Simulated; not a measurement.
## Relaxation: CsYCdSe3

Run with:

```bash
dft run input.yaml --threads 2 --pin off --max-ram 3584MiB --backend cpu --events-out ev --progress --plain --runs-dir out
```

input.yaml:

```yaml
crystal:
  lattice:
    - [4.39606715, -0.0397895, 0.04594302]
    - [2.27165482, -8.1832347, 0.06262189]
    - [-0.11978534, 0.05587244, -11.27490304]
  atoms:
    - { symbol: "Y", position: [0.019745, 0.95379, 0.014982] }
    - { symbol: "Y", position: [0.989302, 0.017127, 0.473898] }
    - { symbol: Cs, position: [0.760633, 0.515539, 0.718011] }
    - { symbol: Cs, position: [0.292394, 0.456204, 0.250453] }
    - { symbol: Cd, position: [0.450425, 0.117816, 0.722874] }
    - { symbol: Cd, position: [0.56116, 0.889771, 0.270654] }
    - { symbol: Se, position: [0.476305, 0.244866, 0.948786] }
    - { symbol: Se, position: [0.613494, 0.734639, 0.454328] }
    - { symbol: Se, position: [0.608728, 0.759537, 0.054576] }
    - { symbol: Se, position: [0.429631, 0.217572, 0.548599] }
    - { symbol: Se, position: [0.117255, 0.875726, 0.727683] }
    - { symbol: Se, position: [0.860438, 0.106809, 0.23588] }
kpoints:
  mp_grid: { grid: [4, 3, 2], shift: [0.5, 0.0, 0.0] }
magnetization:
  spin_polarized: false
scf:
  occupations: { method: fermi_dirac, width: 0.0121 }
  lower_state_search: "off"
hamiltonian:
  pseudopotentials: { kind: paw }
  xc: r2scan
basis:
  ecutwfc: 500
  fft_grid_basis: typed
relax:
  max_steps: 80
  cell: { p_target: 0.0 }
  f_tol: 0.03
output:
  forces: true
  stress: true
  eigenvalues: true
  populations: true
  elf: true
  write_potential: true
  volumetric_format: npy
  dos:
    e_range: [-12, 8]
    de: 0.05
    projected: { site_lists: { Cd: [Cd], Cs: [Cs], Se: [Se], "Y": ["Y"] } }
    method: { smearing: { sigma: 0.1, scheme: gaussian } }
  write_density: true
  bader: false
checkpoint:
  read: saved_state
```

Origin of the cell: a known structure type with other elements, at an estimated volume, so it need not be a known compound.

The saved state is a converged single point of the same cell.

Steps («new basis» is an SCF on plane waves selected anew at the same cell):

```
step  ΔF (meV/atom)  max force component (eV/Å)  P (GPa)  volume (Å³)  SCF iterations   step was
   1            0.0                       7.409     0.92       404.53               6   accepted
   2         -203.7                       1.492    -0.80       401.54               8   accepted
   3         -266.1                       0.539    -0.03       391.61               8   accepted
   4         -284.7                       0.382     0.65       382.19               8   accepted
   5         -289.3                       0.046     0.03       384.75               7   accepted
   6         -289.4                       0.013    -0.01       384.95               6   accepted
   7         -289.2                       0.013    -0.01       384.95               6  new basis
```

The starting structure.

Space group P1 (No. 1); the run's cell has a = 4.396 Å, b = 8.493 Å, c = 11.276 Å, α = 90.86°, β = 91.21°, γ = 73.96°. Shortest distances: Cd–Se 2.14 Å, Se–Y 2.69 Å, Cd–Y 3.29 Å, Cs–Se 3.31 Å.

After:

Space group C2/m (No. 12); the run's cell has a = 4.270 Å, b = 8.344 Å, c = 11.175 Å, α = 89.84°, β = 89.98°, γ = 75.18°. Shortest distances: Cd–Se 2.60 Å, Se–Y 2.91 Å, Cd–Y 3.58 Å.

```xyz
12
Lattice="4.2704 -0.0003 -0.0005 2.1344 -8.0665 -0.0119 0.0017 -0.0151 -11.1753" Properties=species:S:1:pos:R:3 pbc="T T T"
Y     2.1781   -7.9921    0.0610
Y     4.3149    0.0677   -5.5154
Cs    4.3157   -4.0888   -8.3072
Cs    2.1798   -3.8458   -2.7281
Cd    2.1812   -0.6102   -8.3070
Cd    4.3146   -7.3241   -2.7336
Se    2.1808   -1.8473  -10.5932
Se    4.3144   -6.0909   -5.0207
Se    4.3135   -6.0852   -0.4481
Se    2.1798   -1.8409   -6.0188
Se    2.1803   -7.0580   -8.3218
Se    4.3153   -0.8751   -2.7188
```

```
Free energy lowered by  : 289.2 meV/atom
Volume change           : -4.84 %
Final pressure          : -0.01 GPa
Relaxation steps listed : 7
Gap on the mesh         : 3.23 eV
```

Caveats: the given cell is far from equilibrium, with atoms too close or a volume far off.

It ran for 22 min on 2 threads of Arm Neoverse N1, on a shared host, peak memory 1.8 GiB, from a saved density.
